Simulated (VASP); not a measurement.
A run of VASP 6.6.1:

INCAR

```
  PREC = Accurate
  ENCUT = 520
  EDIFF = 1E-8
  ISMEAR = -1
  SIGMA = 0.03
  LREAL = False
  LASPH = True
  NELM = 100
  ALGO = Normal
  ISIF = 2
  LWAVE = False
  LCHARG = False
  GGA = PE
  LEFG = True
  NBANDS = 11
```

File KPOINTS:

```
Automatic mesh
0
Gamma
  13 13 13
```

File POSCAR:

```
Pd
1.0
    2.6260844960      0.0000000000      0.0000000000
    0.0000000000      2.6260844960      0.0000000000
    0.0000000000      0.0000000000      2.5867918714
Pd
1
Direct
    0.0000000000      0.0000000000      0.0000000000
```

Potentials or basis: VASP PAW PBE potentials, release 64 (Pd).

The run is started by

```bash
$ cat potpaw_PBE.64/Pd/POTCAR > POTCAR
$ mpirun -np 1 vasp_std > vasp.out
```

Hardware: 1 thread of Intel(R) Xeon(R) Platinum 8559C (Emerald Rapids), on a shared host.

Question: How long does it take, and how much memory?

Answer: It took 15 s on 1 thread of Intel(R) Xeon(R) Platinum 8559C (Emerald Rapids) (shared host), peak memory 0.15 GiB. Counts: scf iterations 13, k points 196.
